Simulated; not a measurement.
Method: DFT PBE, scalar-relativistic, plane waves, PAW. All cells share a 420 eV cutoff and Γ-centred k meshes spaced at most about 0.3 Å⁻¹ (about 0.25 or finer for metals, 2π included). No spin polarisation.

These are static total energies at zero pressure.

Two forms of Hf2Si3N were relaxed alike.

A.

```cif
data_structure
_symmetry_space_group_name_H-M 'I4/mmm'
_symmetry_Int_Tables_number 139
_cell_length_a 4.6017
_cell_length_b 4.6017
_cell_length_c 9.4481
_cell_angle_alpha 90.000
_cell_angle_beta 90.000
_cell_angle_gamma 90.000
_cell_volume 200.07
loop_
_atom_site_label
_atom_site_type_symbol
_atom_site_symmetry_multiplicity
_atom_site_Wyckoff_symbol
_atom_site_fract_x
_atom_site_fract_y
_atom_site_fract_z
_atom_site_occupancy
Hf1 Hf 4 e 0.50000 0.50000 0.27729 1
Si1 Si 4 c 0.00000 0.50000 0.00000 1
Si2 Si 2 b 0.50000 0.50000 0.00000 1
N1 N 2 a 0.00000 0.00000 0.00000 1
```

B.

```cif
data_structure
_symmetry_space_group_name_H-M 'Cmmm'
_symmetry_Int_Tables_number 65
_cell_length_a 5.2737
_cell_length_b 12.7734
_cell_length_c 2.8331
_cell_angle_alpha 90.000
_cell_angle_beta 90.000
_cell_angle_gamma 90.000
_cell_volume 190.84
loop_
_atom_site_label
_atom_site_type_symbol
_atom_site_symmetry_multiplicity
_atom_site_Wyckoff_symbol
_atom_site_fract_x
_atom_site_fract_y
_atom_site_fract_z
_atom_site_occupancy
Hf1 Hf 4 j 0.00000 0.31232 0.50000 1
Si1 Si 4 j 0.50000 0.39582 0.50000 1
Si2 Si 2 b 0.50000 0.00000 0.00000 1
N1 N 2 a 0.00000 0.00000 0.00000 1
```

**Question.** Which is lower in energy, and by how much?

**Answer.** B is lower, by 117 meV/atom. A has space group I4/mmm (No. 139), 16.7 Å³/atom and no gap on its mesh; B has space group Cmmm (No. 65), 15.9 Å³/atom and no gap. Counting Hf or Si atoms around N (for each partner element, those within 1.25 times its shortest distance or 1.15 times the sum of covalent radii, where it is the nearest in units of that sum or under 1.3; a plus sign parts groups by distance over the sum of covalent radii), A has N 2+4 and B has N 4. A holds Si–Si nets (shortest 2.30 Å); in B the shortest Si–Si distance is 2.66 Å, near bonding range too. The denser one is the lower, and pressure would at first widen the difference. Even the lower one lies +0.09 eV/atom against the reference forms of the elements (uncorrected), a margin that errors in the energy of the gaseous reference can exceed. In A, around Hf lie 1 N at 2.10 Å, 1 Si at 2.62 Å and 4 Si at 3.12 Å; around Si on a site of symmetry mmm lie 2 N at 2.30 Å, 2 Si at 2.30 Å and 4 Hf at 3.12 Å; N is surrounded by 2 Hf at 2.10 Å and 4 Si at 2.30 Å; 1 more site not described. In B, Hf is surrounded by 5 Si at 2.66–2.84 Å, 2 Hf at 2.83 Å and 2 Hf at 3.08 Å; Si on a site of symmetry m2m has 2 N at 1.94 Å, 1 Hf at 2.66 Å, 1 Si at 2.66 Å, 2 Si at 2.83 Å, 2 Hf at 2.84 Å and 4 Si at 3.28 Å; N has 4 Si at 1.94 Å and 2 Si at 2.64 Å; 1 more site not described. Both come from invented guesses. The lowest form computed isn't among them: it has space group P-3m1 (No. 164), 14.6 Å³/atom and lies 100 meV/atom below the best shown.

Spin–orbit coupling, which can matter for Hf, is left out. A magnetic state wasn't ruled out in cells without spin, among them I4/mmm, Cmmm. Cells relaxed within their symmetry can be saddle points. Some candidate types were left out of the draw beforehand, so a known form may be missing.
